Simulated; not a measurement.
Input and command of a plane-wave DFT calculation:

```yaml
crystal:
  lattice:
    - [3.8168442859, 0.0168905859, 0.0068166666]
    - [0.0168905859, 3.7820178486, -0.0109560542]
    - [0.0136333332, -0.0219121084, 7.6880415038]
  atoms:
    - { symbol: Pd, position: [0.0276444815, 0.4950930257, 0.2580547387] }
    - { symbol: Pd, position: [0.0437096254, 0.4785904109, 0.733191379] }
    - { symbol: Pd, position: [0.4440521571, -0.027589068, 0.2393995838] }
    - { symbol: Pd, position: [0.4555891017, 0.0586197441, 0.7813794972] }
    - { symbol: Pd, position: [0.52397982, 0.4810067006, 0.5117257852] }
    - { symbol: Pd, position: [0.5073427227, 0.4322085071, -0.0190545435] }
    - { symbol: C, position: [0.0177031841, -0.0361195663, 0.5210933994] }
    - { symbol: C, position: [-0.0200210924, 0.1181902459, 0.9742101602] }
basis:
  ecutwfc: 420
kpoints:
  mp_grid: { grid: [6, 6, 4] }
hamiltonian:
  xc: pbe
scf:
  occupations: { method: gaussian, width: 0.1 }
output:
  forces: true
  stress: true
  eigenvalues: true
relax:
  adjacent_minimum: "off"
  f_tol: 0.015
  max_steps: 120
  cell: { stress_tol: 0.15 }
```

```bash
dft run input.yaml --threads 1 --pin off --max-ram 2560MiB --backend cpu --events-out ev --progress --plain --runs-dir out
```

Processor: Intel(R) Xeon(R) Platinum 8375C CPU @ 2.90GHz (Ice Lake), 1 thread, on a host shared with other jobs.

Task: How long does it run, and how much memory does it take?

Result: About 12 min on 1 thread of Intel(R) Xeon(R) Platinum 8375C CPU @ 2.90GHz (Ice Lake) (shared host), peak memory 0.75 GiB. It solves 70 bands at 76 k points (the mesh reduced by the symmetry that the task leaves, which can be less than the crystal's) with about 2497 plane waves (on the last cell), in 106 SCF iterations over 16 ionic steps.
